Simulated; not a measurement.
# TiS (element-swapped structure): how the settings move a single-point run

Question: which choices in the input matter for TiS (element-swapped structure)?

Method: reference: DFT r2SCAN, plane waves, PAW, scalar-relativistic, no spin polarisation.

1 further run of the same task is left out (set aside as unsound or not needed).

### Step 1. Starting point

It takes space group P6_3/mmc (No. 194, hexagonal). The conventional cell has a = 3.398 Å, b = 3.398 Å, c = 5.939 Å, α = 90.00°, β = 90.00°, γ = 120.00°. Around Ti (site symmetry -3m) lie 6 S at 2.46 Å. Around S (site symmetry -6m2) lie 6 Ti at 2.46 Å.

Structure file:

```cif
data_structure
_symmetry_space_group_name_H-M 'P6_3/mmc'
_symmetry_Int_Tables_number 194
_cell_length_a 3.3980
_cell_length_b 3.3980
_cell_length_c 5.9393
_cell_angle_alpha 90.000
_cell_angle_beta 90.000
_cell_angle_gamma 120.000
_cell_volume 59.39
loop_
_atom_site_label
_atom_site_type_symbol
_atom_site_symmetry_multiplicity
_atom_site_Wyckoff_symbol
_atom_site_fract_x
_atom_site_fract_y
_atom_site_fract_z
_atom_site_occupancy
Ti1 Ti 2 a 0.00000 0.00000 0.00000 1
S1 S 2 c 0.33333 0.66667 0.25000 1
```

### Step 2. Baseline

Input file input.yaml:

```yaml
crystal:
  lattice:
    - [3.397986, 0.0, 0.0]
    - [-1.698993, 2.942746, 0.0]
    - [0.0, 0.0, 5.93933]
  atoms:
    - { symbol: Ti, position: [0.0, 0.0, 0.0] }
    - { symbol: Ti, position: [0.0, 0.0, 0.5] }
    - { symbol: S, position: [0.3333, 0.6667, 0.25] }
    - { symbol: S, position: [0.6666, 0.3333, 0.75] }
  symmetry: { tolerance: 0.0003 }
kpoints:
  mp_grid: { grid: [6, 6, 3], shift: [0, 0, 0] }
magnetization:
  spin_polarized: false
scf:
  occupations: { method: fermi_dirac, width: 0.0666 }
hamiltonian:
  pseudopotentials: { kind: paw }
  xc: r2scan
basis:
  ecutwfc: 500
output:
  forces: true
  stress: true
  eigenvalues: true
```

Launch:

```bash
dft run input.yaml --threads 1 --pin off --max-ram 2560MiB --backend cpu --events-out ev --progress --plain --runs-dir out
```

The program printed, shortened:

```text
Warning: the atoms were moved onto the symmetric positions of the space group found under crystal.symmetry.tolerance 3.0e-4 (fractional; no operation is sought that the atoms, as they stand in a round, miss by more than twice it, and no atom is moved by as much as it), and the run uses [...]
Warning: RAYON_NUM_THREADS=1 ignored (pool sized by the plan → 1); use --threads N
[...]
Pseudopotentials: kind: paw
Pseudopotential: Ti, paw, valence charge 12, recommended cutoff 500 eV (meta_gga), Ti.paw
Pseudopotential: S, paw, valence charge 6, recommended cutoff 500 eV (meta_gga), S.paw
Functional definition: r2SCAN
[...]
Crystal: 4 atoms, lattice volume = 59.390 Å³
Basis set: ecut = 500 eV, 1521 PW (Γ), exchange–correlation on 100×100×180 points (64 copies of the dense FFT grid, shifted against one another)
Bands: 22, of which v1, the nominal top of the filled ones, is band 18 counted from 1 (17 counted from 0)
Symmetry: 24 space group operations
Space group: P63/mmc (ITA 194), of the structure as read, at distance tolerance 1.2e-3 Å
k-points: 14 of 108
[...]
SCF iter   1: F=—  HF=-6826.466702 eV  |F-HF|=—  |Δ(HF+E_count)|=         —  Δρ=1.24e-2  dr2=9.14e-2  dr2_τ=4.68e-2  ethr=1.77e-3  ⟨swp⟩=5.1  Hψ=1422  notcnv=0
[...]
SCF iter   7: F=-6826.605088 eV  HF=-6826.605088 eV  |F-HF|=1.28e-8  |Δ(HF+E_count)|=   4.21e-7  Δρ=6.74e-6  dr2=4.02e-8  dr2_τ=1.02e-9  ethr=2.78e-10  ⟨swp⟩=5.7  Hψ=1203  notcnv=0
[...]
SCF converged after 7 iterations
Free energy (F): -6826.605088 eV
[...]
E sigma→0 (E₀):  -6826.580572 eV
Entropy (-TS):   -0.049033 eV (-12.258 meV/atom)
Fermi energy:    14.096388 eV
[...]
--- Forces (eV/Å), atoms counted from 1 ---
  atom   1  Ti    -0.00000000     0.00000000     0.00000000
  atom   2  Ti    -0.00000000     0.00000000     0.00000000
  atom   3  S      0.00000000    -0.00000000     0.00000000
  atom   4  S      0.00000000     0.00000000     0.00000000
[...]
--- Stress (GPa, compression-positive) ---
       -0.586725       0.000000       0.000000
        0.000000      -0.586725       0.000000
        0.000000       0.000000       9.826829
  P = ⅓ Tr σ = 2.8845 GPa (28.845 kbar)
--- Band table (eV; the first three rows and the last of 14) ---
  k-point 0: bands = ["-45.7094", "-45.6728", "-21.1357", "-20.9294", "-20.9294", "-20.8903", "-20.8903", "-20.7666", "-2.7848", "-1.0969", "5.6349", "9.0099", "9.0099", "10.9021", "11.5406", "11.5406", "11.8608", "13.5442", "13.5442", "13.5700", "13.5700", "15.6474"]
[...]
```

Wall time 6.4 s (1 thread, shared host); peak memory 0.49 GiB.

### Step 3. Changing settings: mp_grid.grid [9, 9, 4]

input.yaml: that of step 2 with these lines changed.

```diff
@@ -12,3 +12,3 @@
 kpoints:
-  mp_grid: { grid: [6, 6, 3], shift: [0, 0, 0] }
+  mp_grid: { grid: [9, 9, 4], shift: [0, 0, 0] }
 magnetization:
```

Launch:

```bash
dft run input.yaml --threads 1 --pin off --max-ram 2560MiB --backend cpu --events-out ev --progress --plain --runs-dir out
```

The program printed, shortened:

```text
Warning: the atoms were moved onto the symmetric positions of the space group found under crystal.symmetry.tolerance 3.0e-4 (fractional; no operation is sought that the atoms, as they stand in a round, miss by more than twice it, and no atom is moved by as much as it), and the run uses [...]
Warning: RAYON_NUM_THREADS=1 ignored (pool sized by the plan → 1); use --threads N
[...]
Pseudopotentials: kind: paw
Pseudopotential: Ti, paw, valence charge 12, recommended cutoff 500 eV (meta_gga), Ti.paw
Pseudopotential: S, paw, valence charge 6, recommended cutoff 500 eV (meta_gga), S.paw
Functional definition: r2SCAN
[...]
Crystal: 4 atoms, lattice volume = 59.390 Å³
Basis set: ecut = 500 eV, 1521 PW (Γ), exchange–correlation on 100×100×180 points (64 copies of the dense FFT grid, shifted against one another)
Bands: 22, of which v1, the nominal top of the filled ones, is band 18 counted from 1 (17 counted from 0)
Symmetry: 24 space group operations
Space group: P63/mmc (ITA 194), of the structure as read, at distance tolerance 1.2e-3 Å
k-points: 36 of 324
[...]
SCF iter   1: F=—  HF=-6826.437227 eV  |F-HF|=—  |Δ(HF+E_count)|=         —  Δρ=1.26e-2  dr2=9.54e-2  dr2_τ=4.76e-2  ethr=1.77e-3  ⟨swp⟩=5.1  Hψ=8060  notcnv=0
[...]
SCF iter   7: F=-6826.576295 eV  HF=-6826.576295 eV  |F-HF|=9.81e-9  |Δ(HF+E_count)|=   4.28e-7  Δρ=6.31e-6  dr2=3.39e-8  dr2_τ=9.59e-10  ethr=2.78e-10  ⟨swp⟩=5.8  Hψ=3499  notcnv=0
[...]
SCF converged after 7 iterations
Free energy (F): -6826.576295 eV
[...]
E sigma→0 (E₀):  -6826.551594 eV
Entropy (-TS):   -0.049402 eV (-12.351 meV/atom)
Fermi energy:    14.111151 eV
[...]
--- Forces (eV/Å), atoms counted from 1 ---
  atom   1  Ti     0.00000000    -0.00000000     0.00000000
  atom   2  Ti    -0.00000000    -0.00000000     0.00000000
  atom   3  S      0.00000000    -0.00000000     0.00000000
  atom   4  S      0.00000000     0.00000000     0.00000000
[...]
--- Stress (GPa, compression-positive) ---
       -0.795237       0.000000       0.000000
        0.000000      -0.795237       0.000000
        0.000000       0.000000      10.827457
  P = ⅓ Tr σ = 3.0790 GPa (30.790 kbar)
--- Band table (eV; the first three rows and the last of 36) ---
[... band rows left out ...]
[...]
```

It took 15 s on 1 thread, shared host; peak memory 0.53 GiB.

Changing the k-point mesh moves the energy by +7.2 meV/atom. Sampling errors of the energy have no fixed sign. Cost: 15 s against 6.4 s.

### Step 4. Changing settings: chi_scale 0.0, preconditioner none

input.yaml: that of step 2 with these lines changed.

```diff
@@ -17,2 +17,4 @@
   occupations: { method: fermi_dirac, width: 0.0666 }
+  initial_density: { chi_scale: 0.0 }
+  mixing: { preconditioner: none }
 hamiltonian:
```

Launch:

```bash
dft run input.yaml --threads 1 --pin off --max-ram 2560MiB --backend cpu --events-out ev --progress --plain --runs-dir out
```

The program printed, shortened:

```text
Warning: the atoms were moved onto the symmetric positions of the space group found under crystal.symmetry.tolerance 3.0e-4 (fractional; no operation is sought that the atoms, as they stand in a round, miss by more than twice it, and no atom is moved by as much as it), and the run uses [...]
Warning: RAYON_NUM_THREADS=1 ignored (pool sized by the plan → 1); use --threads N
[...]
Pseudopotentials: kind: paw
Pseudopotential: Ti, paw, valence charge 12, recommended cutoff 500 eV (meta_gga), Ti.paw
Pseudopotential: S, paw, valence charge 6, recommended cutoff 500 eV (meta_gga), S.paw
Functional definition: r2SCAN
[...]
Crystal: 4 atoms, lattice volume = 59.390 Å³
Basis set: ecut = 500 eV, 1521 PW (Γ), exchange–correlation on 100×100×180 points (64 copies of the dense FFT grid, shifted against one another)
Bands: 22, of which v1, the nominal top of the filled ones, is band 18 counted from 1 (17 counted from 0)
Symmetry: 24 space group operations
Space group: P63/mmc (ITA 194), of the structure as read, at distance tolerance 1.2e-3 Å
k-points: 14 of 108
[...]
SCF iter   1: F=—  HF=-6826.533439 eV  |F-HF|=—  |Δ(HF+E_count)|=         —  Δρ=4.61e-2  dr2=1.32e0  dr2_τ=7.83e-2  ethr=3.10e-3  ⟨swp⟩=5.6  Hψ=1449  notcnv=0
[...]
SCF iter   7: F=-6826.605088 eV  HF=-6826.605088 eV  |F-HF|=4.87e-10  |Δ(HF+E_count)|=   2.19e-6  Δρ=5.97e-6  dr2=1.45e-8  dr2_τ=1.01e-9  ethr=2.78e-10  ⟨swp⟩=3.1  Hψ=1352  notcnv=0
[...]
SCF converged after 7 iterations
Free energy (F): -6826.605088 eV
[...]
E sigma→0 (E₀):  -6826.580572 eV
Entropy (-TS):   -0.049032 eV (-12.258 meV/atom)
Fermi energy:    14.096448 eV
[...]
--- Forces (eV/Å), atoms counted from 1 ---
  atom   1  Ti     0.00000000     0.00000000    -0.00000000
  atom   2  Ti    -0.00000000    -0.00000000     0.00000000
  atom   3  S     -0.00000000    -0.00000000     0.00000000
  atom   4  S      0.00000000     0.00000000     0.00000000
[...]
--- Stress (GPa, compression-positive) ---
       -0.586549      -0.000000       0.000000
        0.000000      -0.586549       0.000000
        0.000000       0.000000       9.827039
  P = ⅓ Tr σ = 2.8846 GPa (28.846 kbar)
--- Band table (eV; the first three rows and the last of 14) ---
[... band rows left out ...]
[...]
```

Wall time 6.4 s (1 thread, shared host); peak memory 0.47 GiB.

Energy and cycle count are those of the reference, so the change (start and mixing) left the result and the number of cycles as they were.

### Step 5. Variant: hubbard.sites [{species: Ti, l: d, u_eff: 8.0}], hubbard.double_counting fll

input.yaml: that of step 2 with these lines changed.

```diff
@@ -20,2 +20,3 @@
   xc: r2scan
+  hubbard: { sites: [{ species: Ti, l: d, u_eff: 8.0 }], double_counting: fll }
 basis:
@@ -26 +27,5 @@
   eigenvalues: true
+  write_density: true
+  write_potential: true
+  elf: true
+  volumetric_format: npy
```

Launch:

```bash
dft run input.yaml --threads 1 --pin off --max-ram 2560MiB --backend cpu --events-out ev --progress --plain --runs-dir out
```

The program printed, shortened:

```text
Warning: the atoms were moved onto the symmetric positions of the space group found under crystal.symmetry.tolerance 3.0e-4 (fractional; no operation is sought that the atoms, as they stand in a round, miss by more than twice it, and no atom is moved by as much as it), and the run uses [...]
Warning: RAYON_NUM_THREADS=1 ignored (pool sized by the plan → 1); use --threads N
Ti: projections on atomic orbitals take those of the free atom [Ne] 3s2 3p6 3d2 4s2, of charge +0.00 (hamiltonian.pseudopotentials.projection_atoms); the dataset's partial waves leave at most 4.1e-7 of an orbital's norm unspanned inside its sphere
S: projections on atomic orbitals take those of the free atom [Ne] 3s2 3p4, of charge +0.00 (hamiltonian.pseudopotentials.projection_atoms); the dataset's partial waves leave at most 1.6e-7 of an orbital's norm unspanned inside its sphere
[...]
Pseudopotentials: kind: paw
Pseudopotential: Ti, paw, valence charge 12, recommended cutoff 500 eV (meta_gga), Ti.paw
[...]
the search or the solves at the SCF's close seem to have found levels that the self-consistency loop had missed (the run counts 1). By its estimate they hold under 1e-12 electrons; where the run keeps them, the occupations were computed again with them
The result is that of the SCF that stage 1 started: 3.5 eV lower in free energy than the state whose close was followed first; 15 iterations were spent on what was left
SCF converged after 7 iterations
Free energy (F): -6813.834939 eV
[...]
E sigma→0 (E₀):  -6813.834939 eV
Entropy (-TS):   -0.000000 eV (-0.000 meV/atom)
Fermi energy:    15.264417 eV
[...]
--- Forces (eV/Å), atoms counted from 1 ---
  atom   1  Ti    -0.00000000    -0.00000000     0.00000000
  atom   2  Ti     0.00000000    -0.00000000    -0.00000000
  atom   3  S      0.00000000     0.00000000     0.00000000
  atom   4  S      0.00000000     0.00000000     0.00000000
[...]
--- Stress (GPa, compression-positive) ---
       47.093275      -0.000000       0.000000
        0.000000      47.093275       0.000000
        0.000000       0.000000      43.113338
  P = ⅓ Tr σ = 45.7666 GPa (457.666 kbar)
--- Band table (eV; the first three rows and the last of 14) ---
[... band rows left out ...]
[...]
Occupation matrices written to <dir>
```

Caution: the run may have ended on a state that is not the lowest.

Run time: 41 s. Hardware: 1 thread, shared host; peak memory 0.51 GiB.

Changing the Hubbard U moves the energy by +3.19 eV/atom, and the pressure goes from 2.9 to 45.8 GPa and a gap of 1.91 eV opens on the mesh. The U term adds an energy of its own, so the shift says nothing about which run is better. U shifts the shell's levels, filled ones down and empty ones up, which widens the gap here. Its first SCF ended 3.459 eV higher; the search for a lower state found the one reported.

### Step 6. Side by side

```
                                                                            run     ending                                        energy change  pressure (GPa)  gap (eV)  force (eV/Å)  cycles   time
                                                                      reference  converged                                                    0             2.9      0.00          0.00       7  6.4 s
                                                      1: mp_grid.grid [9, 9, 4]  converged                                        +7.2 meV/atom             3.1      0.00          0.00       7   15 s
                                          2: chi_scale 0.0, preconditioner none  converged                                         0.0 meV/atom             2.9      0.00          0.00       7  6.4 s
3: hubbard.sites [{species: Ti, l: d, u_eff: 8.0}], hubbard.double_counting fll  converged  +3.19 eV/atom (U changed: no physical gain or loss)            45.8      1.91          0.00      22   41 s
```

Times don't compare one to one where runs were asked for different outputs or read a saved state (see the inputs); cycles may leave out searches for a lower state.

Residual by cycle in the longest SCF loop of each run; runs are numbered as in the table. The quantity is the density residual dr2, in eV.

```
cycle  reference    run 1    run 2    run 3
    1     0.0914   0.0954     1.32    0.842
    2     0.0068  0.00709    0.667    0.216
    4     8.4e-5   9.9e-5  0.00174   0.0358
    5     6.7e-6   7.4e-6   3.8e-5   0.0923
    6     2.4e-7   2.2e-7   1.8e-6   0.0295
    7     4.0e-8   3.4e-8   1.5e-8    0.013
    9          -        -        -  0.00273
   10          -        -        -   3.7e-4
   11          -        -        -   4.4e-5
   12          -        -        -   3.9e-5
   14          -        -        -   2.2e-7
   15          -        -        -   1.3e-8
```

**Reading.** Of the converged runs whose energies compare with the reference's, «mp_grid.grid [9, 9, 4]» moves the energy most (+7.2 meV/atom). A changed U is a change of model: its shifts are not errors of convergence. The reference leaves spin out although Ti can carry a moment, so its state need not be the lowest.

The reference is no final answer either: its mesh is coarse for a cell with so small a gap or none; the structure is made up and not relaxed.
